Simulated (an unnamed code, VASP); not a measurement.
Ni in VASP and in the unnamed code

INCAR

```
PREC     = Accurate       # precision mode
ENCUT    = 520            # plane-wave cutoff, eV
EDIFF    = 1E-6           # SCF threshold, eV
ISMEAR   = -1             # smearing method
SIGMA    = 0.1            # smearing width, eV
LREAL    = F              # projectors in reciprocal space
LASPH    = T              # aspherical terms in the spheres
NELM     = 60             # most SCF steps
ALGO     = Normal         # electronic algorithm
ISIF     = 2              # what is computed and relaxed
LWAVE    = F              # write WAVECAR
LCHARG   = F              # write CHGCAR
GGA      = RP             # functional
NBANDS   = 22             # bands
```

The input KPOINTS:

```
Automatic mesh
0
Gamma
  10 10 15
```

Contents of POSCAR:

```
Ni
1.0
    4.0320739648      0.0000000000      0.0000000000
   -2.0160369824      3.4918784835      0.0000000000
    0.0000000000      0.0000000000      2.4269998947
Ni
3
Direct
    0.0000000000      1.0000000000      0.0000000000
    0.3333333333      0.6666666667      0.5000000000
    0.6666666667      0.3333333333      0.5000000000
```

Input for the unnamed code:

```yaml
crystal:
  lattice:
    - [4.0320739648, 0.0, 0.0]
    - [-2.0160369824, 3.4918784835, 0.0]
    - [0.0, 0.0, 2.4269998947]
  atoms:
    - { symbol: Ni, position: [0.0, 1.0, 0.0] }
    - { symbol: Ni, position: [0.3333333333, 0.6666666667, 0.5] }
    - { symbol: Ni, position: [0.6666666667, 0.3333333333, 0.5] }
hamiltonian:
  xc: rpbe
  pseudopotentials:
    kind: paw
    paw:
      Ni: "pseudopotentials/Ni.paw"
basis:
  ecutwfc: 420
  fft_grid_basis: typed
kpoints:
  mp_grid: { grid: [10, 10, 15], shift: [0, 0, 0] }
magnetization:
  spin_polarized: false
scf:
  occupations: { method: fermi_dirac, width: 0.1 }
  lower_state_search: "off"
output:
  stress: true
  write_density: true
  write_potential: true
  elf: true
  volumetric_format: npy
```

Alike in both runs: task single point; functional RPBE; k mesh 10 × 10 × 15; occupations fermi-dirac, width 0.1 eV; no spin polarisation.

|  | VASP | unnamed code |
| --- | --- | --- |
| version | VASP 6.6.1 | unnamed code |
| potentials or method | VASP PAW PBE potentials, release 64 (Ni) | plane waves (420 eV) with PAW, scalar-relativistic |
| plane-wave cutoff (eV) | 520 | 420 |
| valence electrons in the cell | 30 | 54 |

|  | VASP | unnamed code | unnamed code less VASP |
| --- | --- | --- | --- |
| pressure (GPa) | 0.2 | 0.0 | -0.24 |
| largest component of the traceless stress (GPa) | 0.14 | 0.06 | -0.076 |

With one functional, cell and mesh, what is left measures potentials, basis and numerics. The two sets of potentials don't hold the same shells in valence.

Caveats: the PAW data sets were made with another functional, which shifts forces and pressure a little (VASP); the run has no spin polarisation. Spin polarisation is off, so any magnetic state and its effect on volume and gap are missing.
